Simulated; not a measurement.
## Pt, A15: geometry optimisation

The calculation used DFT, revPBE, plane waves (420 eV) with PAW, scalar-relativistic. (PAW data from PBE, frozen cores regenerated.)

k-point mesh 5×5×5, Fermi-Dirac smearing 0.1 eV, no spin polarisation. Cell and atoms relax.

Starting structure:

```xyz
8
Lattice="4.9428 0.0000 0.0000 0.0000 4.9428 0.0000 0.0000 0.0000 4.9428" Properties=species:S:1:pos:R:3 pbc="T T T"
Pt    0.0000    0.0000    0.0000
Pt    2.4714    2.4714    2.4714
Pt    1.2357    0.0000    2.4714
Pt    3.7071    0.0000    2.4714
Pt    2.4714    1.2357    0.0000
Pt    2.4714    3.7071    0.0000
Pt    0.0000    2.4714    1.2357
Pt    0.0000    2.4714    3.7071
```

Question: What cell does the relaxation end in?

Answer: Pm-3n with a = 5.088 Å; 16.47 Å³ per atom against 15.09 at the start (9.1 %).

Question: How much energy does the relaxation gain?

Answer: 90.6 meV per atom.

Path of the relaxation (the plane waves are chosen anew near the end, which can shift the energy a little):

```csv
step,E − E(final) (meV/atom),V (Å³/atom),P (GPa),max force (eV/Å)
0,90.57,15.095,23.24,0.000
1,32.75,17.412,-10.15,0.000
2,1.75,16.636,-2.10,0.000
3,0.55,16.445,0.29,0.000
4,0.54,16.467,-0.01,0.000
5,0.00,16.467,-0.04,0.000
```

Timing: the revPBE relaxation behind this (8 atoms in its input) took 8.9 s of wall time on 4 threads of Arm Neoverse V1, with a peak memory of 0.56 GiB. Launch command: `dft run input.yaml --threads 4 --pin off --max-ram 8192MiB --backend cpu --events-out ev --progress --plain --runs-dir out`. The host was shared with other jobs. The program was a development build.
